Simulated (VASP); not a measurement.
CrBr2:

```xyz
3
Lattice="0.0000 3.3075 3.3075 3.3075 0.0000 3.3075 3.3075 3.3075 0.0000" Properties=species:S:1:pos:R:3 pbc="T T T"
Cr    0.0000    0.0000    0.0000
Br    1.6538    1.6538    1.6538
Br    4.9613    4.9613    4.9613
```

Measurements of this composition are mostly on another form, of space group No. 12.

Base run:

| Quantity | Value |
| --- | --- |
| Program | VASP 6.6.1 |
| Functional | PBE |
| Potentials or basis | VASP PAW PBE potentials, release 64 (Cr_pv, Br) |
| Cutoff | 520 eV |
| k mesh | 5 × 5 × 5 |
| Occupations | gaussian, width 0.05 eV |
| Spin | collinear spin, ferromagnetic start |
| Starting moments | [3.0, 0.0, 0.0] μB |
| Hubbard terms | Cr d U = 5 eV |

Its results: pressure 4.2 GPa; site moments Cr +4.08; Br -0.18 μB.

The run is repeated on the same cell with these changes: hubbard terms from Cr d U = 5 eV to Cr d U = 6 eV; fixed moment from none to 1 μB. What comes out?

Pressure -1.8 GPa; site moments Cr +1.09; Br -0.01 μB.

Caveats: the moment is held away from its start (some runs); the total moment is fixed, so each spin has its own Fermi level (some runs).

Cost: of two timed runs behind this (PBE+U single point; inputs of 3 atoms), the shorter took 35 s of wall time and the longer 66 s, on one MPI rank of Intel Xeon Platinum 8375C (Ice Lake). Launch command: `mpirun -np 1 vasp_std > vasp.out`. The hosts were shared with other jobs.
